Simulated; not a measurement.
Computed with DFT PBE, scalar-relativistic, plane waves, PAW. Settings: cutoff 420 eV, Γ-centred meshes spaced at most about 0.3 Å⁻¹, and about 0.25 Å⁻¹ or finer for metals (2π included), Gaussian smearing. No spin polarisation.

Each guess is relaxed in cell and atoms at zero pressure, on a coarse mesh first where it starts far from rest and then on a converged one. The steps can't lower the symmetry of the start, but it can rise. Energies are static (0 K, no zero-point motion).

Two unrelaxed guesses for HfO3:

A.

```
Hf O
1.0
     3.54368    0.00000    0.00000
     0.00000    3.54368    0.00000
     0.00000    0.00000    3.50725
Hf O
1 3
Direct
  0.00000 0.00000 0.00000
  0.00000 0.50000 0.50000
  0.50000 0.00000 0.50000
  0.50000 0.50000 0.00000
```

B.

```
Hf O
1.0
    -1.71424    1.71424    3.46701
     1.71424   -1.71424    3.46701
     1.71424    1.71424   -3.46701
Hf O
1 3
Direct
  0.00000 0.00000 0.00000
  0.75000 0.25000 0.50000
  0.25000 0.75000 0.50000
  0.50000 0.50000 0.00000
```

Question: Do they relax into the same structure? If not, which is lower?

Answer: No. B ends lower, by 60 meV/atom. A: P4/mmm at 11.0 Å³/atom → Pm-3m at 9.2 Å³/atom; B: I4/mmm at 10.2 Å³/atom → I4/mmm at 9.2 Å³/atom. Counting O atoms around Hf (those within 1.25 times the shortest such distance or 1.15 times the sum of covalent radii, 1.27 where that leaves under three), the end of A and the end of B both have Hf 12. End of A. Conventional cell: a = 3.324 Å. Around Hf lie 12 O at 2.35 Å; O has 4 Hf at 2.35 Å and 8 O at 2.35 Å. End of B. Conventional cell: a = 3.200 Å, c = 7.160 Å. Around Hf lie 4 O at 2.26 Å, 8 O at 2.40 Å and 4 Hf at 3.20 Å; O on a site of symmetry -4m2 has 4 O at 2.26 Å, 4 Hf at 2.40 Å and 4 O at 2.40 Å; O on a site of symmetry 4/mmm is surrounded by 4 Hf at 2.26 Å and 8 O at 2.40 Å.

Ends held by symmetry can be saddle points. Neither end is the lowest form computed: that has space group P2_1/m (No. 11) and lies 0.87 eV/atom below the better end. Spin–orbit coupling, which can matter for Hf, is left out. Some types were kept out of the candidates beforehand, so the set may lack a known form.
